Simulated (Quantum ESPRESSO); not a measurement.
## TePd: single point with PBE

TePd:

```
Pd Te
1.0
     4.03477    0.00000    0.00000
    -2.01739    3.49422    0.00000
     0.00000    0.00000    3.93774
Pd Te
1 1
Direct
  0.00000 0.00000 0.00000
  0.66667 0.33333 0.50000
```

Measurements of this composition are mostly on another form, of space group No. 194.

```
Program             : Quantum ESPRESSO 7.5
Task                : single point
Functional          : PBE
Potentials or basis : SSSP 1.3 efficiency PBE
Cutoff              : 816 eV
Density cutoff      : 5987 eV
k mesh              : 8 × 8 × 7
Occupations         : fermi-dirac, width 0.05 eV
Spin                : no spin polarisation
```

The pressure is -11.0 GPa and the band gap on the k mesh is none (metal or under the smearing width).

Stress tensor (GPa, compression positive):
```
 -9.40   0.00   0.00
  0.00  -9.40   0.00
  0.00   0.00 -14.19
```

Levels at points of the mesh, in eV from the Fermi level:
```csv
k point,band 8,band 9,band 10,band 11,band 12,band 13,band 14,band 15,band 16,band 17
"(0.00, 0.00, 0.00)",-2.48,-1.86,-1.86,-1.07,0.76,0.76,1.63,6.13,6.71,6.71
"(0.00, -0.50, 0.00)",-2.33,-1.94,-1.89,-1.32,-0.96,1.18,3.19,5.88,7.20,7.70
```

Run time: 41 s on 1 thread of Arm Neoverse V1, with other jobs on the host, peak memory 0.19 GiB.

Spin-orbit coupling is left out, which matters for the levels of Te.
